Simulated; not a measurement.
# In3GaAs4 and its competing phases

Level of theory: DFT PBE, scalar-relativistic, plane waves, PAW. All cells share a 420 eV cutoff and Γ-centred k meshes spaced at most about 0.3 Å⁻¹ (about 0.25 or finer for metals, 2π included). No spin polarisation.

Formation energies are uncorrected and refer to the elements' standard structures at the same level.

These are static total energies at zero pressure. The reference form of As is held partly by dispersion forces, which this level lacks.

The competitors are the elements and 9 reference phases of this chemical system (from databases or known types, among them Ga3As, GaAs, In2GaAs3, In3As, In3Ga, InAs, InGa, InGa3), relaxed at the same level; other known phases may be missing.

The candidate was reached from: In and Ga ordered on wurtzite sites.

Space group P3m1 (No. 156). a = 4.288 Å, b = 4.288 Å, c = 14.136 Å, α = 90.00°, β = 90.00°, γ = 120.00°
```tsv
atom	site	symmetry	x	y	z
In	1a	3m.	0.0000	0.0000	0.2505
In	1c	3m.	0.6667	0.3333	0.9945
In	1c	3m.	0.6667	0.3333	0.5067
Ga	1a	3m.	0.0000	0.0000	0.7507
As	1a	3m.	0.0000	0.0000	0.4398
As	1a	3m.	0.0000	0.0000	0.9278
As	1c	3m.	0.6667	0.3333	0.1838
As	1c	3m.	0.6667	0.3333	0.6970
```

Problem. Into what would it decompose?

Solution. Its formation energy is -0.240 eV/atom. The lowest competing mixture at this composition is this:

```csv
phase,space group,source,share of atoms,ΔE_f (eV/atom)
GaAs,F-43m (No. 216),COD,0.2500,-0.352
InAs,F-43m (No. 216),COD,0.7500,-0.244
```

The mixture lies at -0.271 eV/atom, and the candidate lies 31 meV/atom above it. The candidate matches no cell in the subsets of the Crystallography Open Database and the Materials Project at hand. That margin is within the range where metastable phases are often made. Whether it is a true minimum wasn't tested by phonons.
